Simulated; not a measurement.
## 6 guesses for AsO and where they end

These are results of DFT PBE, scalar-relativistic, plane waves, PAW, not measurements. All cells share a 420 eV cutoff and Γ-centred k meshes spaced at most about 0.3 Å⁻¹ (about 0.25 or finer for metals, 2π included). No spin polarisation in the final relaxations.

Each guess was relaxed in cell and atoms at zero pressure, within the symmetry of its start. All energies are static (0 K, no zero-point motion). Coordination counts O atoms around As (those within 1.25 times the shortest such distance or 1.15 times the sum of covalent radii, 1.27 where that leaves under three; a plus sign parts nearer from farther groups; the shortest distance is added where it exceeds 1.18 times the sum of covalent radii).

| guess | made from | start group | V start (Å³/atom) | end group | V end (Å³/atom) | coordination at the end | gap on mesh (eV) | E over the lowest end (meV/atom) |
| --- | --- | --- | --- | --- | --- | --- | --- | --- |
| 1 | AgO type | F-43m | 15.6 | F-43m (zinc blende) | 16.5 | As 4 from 2.2 Å | 0 | 373 |
| 2 | FeS type | P4/nmm | 16.0 | P4/nmm (litharge) | 15.1 | As 4 | 0 | 118 |
| 3 | ZrIr type | Pm-3m | 19.3 | Pm-3m (caesium chloride) | 12.2 | As 8 from 2.5 Å | 0 | 604 |
| 4 | NaTl type | Fd-3m | 16.2 | Fd-3m | 12.3 | As 4+6 from 2.5 Å | 0 | 903 |
| 5 | BiPb type | P-6m2 | 16.5 | ? | ? | ? | ? | ? |
| 6 | random cell | P4/mmm | 16.7 | P4/mmm | 15.3 | As 2 | 0 | 0 |

Guess 5 as it starts:

```xyz
2
Lattice="2.8245 0.0000 0.0000 -1.4123 2.4461 0.0000 0.0000 0.0000 4.7898" Properties=species:S:1:pos:R:3 pbc="T T T"
As    0.0000    0.0000    2.3949
O     1.4123    0.8154    0.0000
```

Problem. Fill in the missing row: what does this guess relax into, and where does it rank?

Solution. It ends in the tungsten carbide type, space group P-6m2 (No. 187), with a = 2.940 Å, c = 3.296 Å, 12.3 Å³/atom and no gap. It lies 264 meV/atom over the lowest end, above guess 2 and below guess 1. Counting O atoms around As, this end has As 6 from 2.4 Å and the lowest (guess 6) has As 2.

```cif
data_structure
_symmetry_space_group_name_H-M 'P-6m2'
_symmetry_Int_Tables_number 187
_cell_length_a 2.9401
_cell_length_b 2.9401
_cell_length_c 3.2962
_cell_angle_alpha 90.000
_cell_angle_beta 90.000
_cell_angle_gamma 120.000
_cell_volume 24.68
loop_
_atom_site_label
_atom_site_type_symbol
_atom_site_symmetry_multiplicity
_atom_site_Wyckoff_symbol
_atom_site_fract_x
_atom_site_fract_y
_atom_site_fract_z
_atom_site_occupancy
As1 As 1 b 0.00000 0.00000 0.50000 1
O1 O 1 e 0.66667 0.33333 0.00000 1
```

Formation energies are uncorrected and refer to the elements' standard structures at the same level (O₂ as a molecule).

Problem. Is the lowest end bound against the elements?

Solution. Yes: its formation energy is −0.33 eV/atom. A negative formation energy is needed for stability but isn't enough: competing phases decide.

No dispersion correction is applied, so the spacing and binding between layers, chains or molecules are poorly described (P4/nmm), and this can change margins and order among such cells. In P4/mmm, P-6m2, F-43m, Pm-3m an odd number of electrons in the primitive cell allows no gap without spin; a larger cell or a magnetic state could open one. A magnetic state wasn't ruled out in cells without spin, among them P4/mmm, P-6m2, F-43m, Pm-3m. The reference form of As is held partly by dispersion forces, which this level lacks. Cells relaxed within their symmetry can be saddle points. A lower structure may well exist outside this small set. Some structure types and database cells were kept out of the candidates from the start, so a known form may be missing.

Timing: 6 of the runs behind this (PBE cell relaxation; inputs of 2 to 4 atoms) needed 19 s to 3.2 min of wall time each (median 58 s), on one thread of Intel Xeon at 2.7 GHz. Launch command: `dft run input.yaml --threads 1 --pin off --max-ram 2560MiB --backend cpu --events-out ev --progress --plain --runs-dir out`. The hosts were shared, so the times are rough. The program was a development build.
